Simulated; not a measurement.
## MoN$_{2}$, a known structure type with other elements, at an estimated volume

```
Mo N
1.0
     0.00000    2.63473    0.00000
     3.61956   -1.31737    0.00000
    -0.59926    1.31737   -5.37113
Mo N
2 4
Cartesian
  0.9990 2.6347 -3.7695
  2.0213 0.0000 -1.6017
  0.3489 1.3766 -5.2035
  2.6714 1.3766 -0.1676
  2.5397 1.3058 -3.2587
  0.4806 1.3058 -2.1125
```

The numbers come from plane-wave PAW DFT: PBE, no spin polarisation, 420 eV, 7×7×7 Γ-centred k points, fermi-dirac occupations (width 0.1 eV). Nothing was relaxed.

Task: Give the Bader charges.

Result: Bader charges in e: Mo +1.92, N -1.13 to -0.79. In the mean Mo gives up most and N takes most.

Task: Is the cell too large or too small?

Result: The pressure is 38.4 GPa (compression positive), so with the atoms held at these fractions the cell would first expand; the forces are large, so a full relaxation may end otherwise. The principal stresses 2.0, 43.2, 70.2 GPa differ, so its shape would change too.

Task: Where is the largest force?

Result: The largest is on Mo1 (and as large on other atoms): 4.59 eV/Å, components (-1.96, 0.53, -4.12). It makes 45° with the line to a nearest neighbour, N3 at 2.02 Å, pointing towards it.

Task: What is the formation energy?

Result: 0.53 eV an atom against the elements' usual phases (free molecules for gases, crystals otherwise, with no correction for O₂ or N₂), so at this geometry it isn't bound against them. Relaxing would lower it.

Task: Metal or insulator?

Result: It is a metal, with about 1.7 states/eV a cell as the mean within 0.25 eV of the Fermi level, mostly N p (48 %) and Mo d (41 %).

Task: What do density and ELF say about some of the short contacts?

Result: N–N at 1.93 Å: least valence density 0.65 e/Å³ and ELF 0.50 there. Mo–N at 2.02 Å: least valence density 0.91 e/Å³ and ELF 0.36 there. Both are smooth PAW fields, read partly inside the augmentation spheres.

Origin: a known structure type with other elements, at an estimated volume, so it need not be a known compound. Caveats: many states at the Fermi level without spin polarisation, so a magnetic state may lie lower; the k mesh is coarse if the cell is a metal; atoms or cell far from equilibrium.

Run time: the run behind this (6 atoms in its input) took 68 s of wall time on one thread (processor not recorded). The program was a development build.
